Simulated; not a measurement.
## Charge transition levels of Li started on a Si site in α-quartz SiO2

Supercell of 72 atoms (a = 9.902 Å, b = 9.902 Å, c = 10.886 Å, α = 90.00°, β = 90.00°, γ = 120.00°), the single k point (¼, ¼, ¼) without its symmetry partners, the program with PAW and plane waves, without spin–orbit coupling. Each charge state was relaxed with PBEsol; other functionals are single points on PBEsol atoms unless said otherwise; where several starts ran, each row takes the lowest. The valence top and gap of the host come from its small cell on a dense mesh, with the band extrema sought between the mesh points, lined up by the mean potential. Energies hold the monopole and alignment terms (assumed dielectric constant 4.5) and put the Fermi level at the host's valence top.

PBEsol (host gap 5.72 eV):

```tsv
charge	energy less that of q = 0 (eV)	moment (μB)	nearest atoms to the placed atom or the middle of the vacant sites (Å)
0	0.000	3.0	O 1.80, O 1.80, O 1.82, O 1.82
−1	1.240	2.0	O 1.81, O 1.81, O 1.86, O 1.86
−2	3.727	1.0	O 1.85, O 1.85, O 1.86, O 1.86
−3	7.515	0 (no spin)	O 1.88, O 1.88, O 1.91, O 1.91
```

(1) Where do the PBEsol transition levels lie? A level (q/q′) is [E(q′) − E(q)]/(q − q′).

HSE06 (atoms relaxed with HSE06) (host gap 7.67 eV):

| charge | energy less that of q = −2 (eV) | moment (μB) | nearest atoms to the placed atom or the middle of the vacant sites (Å) |
| --- | --- | --- | --- |
| −2 | 0.000 | 1.0 | O 1.79, O 1.79, O 1.92, O 1.92 |
| −3 | 4.761 | 0 (no spin) | O 1.88, O 1.88, O 1.91, O 1.91 |

(2) Where do the HSE06 (atoms relaxed with HSE06) transition levels lie? A level (q/q′) is [E(q′) − E(q)]/(q − q′).

HSE06 (host gap 7.67 eV):

```
charge  energy less that of q = 0 (eV)         moment (μB)  nearest atoms to the placed atom or the middle of the vacant sites (Å)
     0                           0.000  1.0 (absolute 3.2)                                          O 1.80, O 1.82, O 1.83, O 1.84
    −2                           6.376                 1.0                                          O 1.85, O 1.85, O 1.86, O 1.87
    −3                          10.901         0 (no spin)                                          O 1.88, O 1.88, O 1.91, O 1.91
```

(3) Where do the HSE06 transition levels lie? A level (q/q′) is [E(q′) − E(q)]/(q − q′).

Semilocal functionals tend to spread a hole or an electron that a hybrid traps, and a hybrid on PBEsol atoms lacks the distortion that traps it.

Results:

(1) Among the charges computed, from the valence top: (0/−1) at 1.24 eV; (−1/−2) at 2.49 eV; (−2/−3) at 3.79 eV.

(2) Among the charges computed, from the valence top: (−2/−3) at 4.76 eV.

(3) Among the charges computed, from the valence top: (0/−2) at 3.19 eV, across charges that are missing here (it is a level only if those are never the lowest); (−2/−3) at 4.53 eV.

Lithium on a silicon site acts as a deep triple acceptor: Li⁺ supplies three electrons fewer than Si⁴⁺, and the missing electrons are best read as holes in oxygen 2p lone-pair states, not as a higher oxidation state of lithium. Each added electron fills one hole and meets more repulsion from the charge already there, so the PBEsol levels climb from 1.24 to 3.79 eV. The Li–O distances lengthen along the same series, probably because the refilled oxygens repel one another more strongly.

In the neutral state HSE06 gives a net moment of 1.0 but an absolute one of 3.2, which suggests three unpaired holes with one spin reversed, rather than two of them paired. Relaxation with HSE06 splits the nearly equal Li–O distances of the −2 state into two short and two long, a sign of uneven hole sharing, and deepens its acceptor level from 4.53 to 4.76 eV. Such depth rules out ready thermal release of holes, but whether lithium prefers this site to its familiar interstitial position remains open.

Wall time of the runs, where recorded: PBEsol single point (5 runs), 0.3 to 27 s each on 7 to 8 threads, plus one NVIDIA GB300 GPU for 2 of the runs; HSE06 relaxation (4 runs, 72 atoms), 35 s to 4.6 min each on 7 to 8 threads, plus one NVIDIA GB200 or GB300 GPU for 3 of the runs; PBEsol relaxation (4 runs, 72 atoms), 6.9 s to 2.7 min each on 4 to 8 threads, plus one NVIDIA GB200 or H100 GPU for 2 of the runs; HSE06 single point (8 runs), 3.9 s to 29 min each on 2 to 8 threads, plus one NVIDIA GB300 GPU for 2 of the runs. They ran on 2 to 8 threads of AMD EPYC 7R13 or Arm Neoverse V2 (where recorded), plus one NVIDIA GB200 or GB300 or H100 GPU for 9 of the runs. Launch command of the longest: `dft run in.yaml --threads 7 --pin off --max-ram 13300MiB --runs-dir r --events-out ev --progress --plain`. The times give a sense of scale, and aren't a controlled comparison. Some machines were shared with other jobs. The program was a development build.
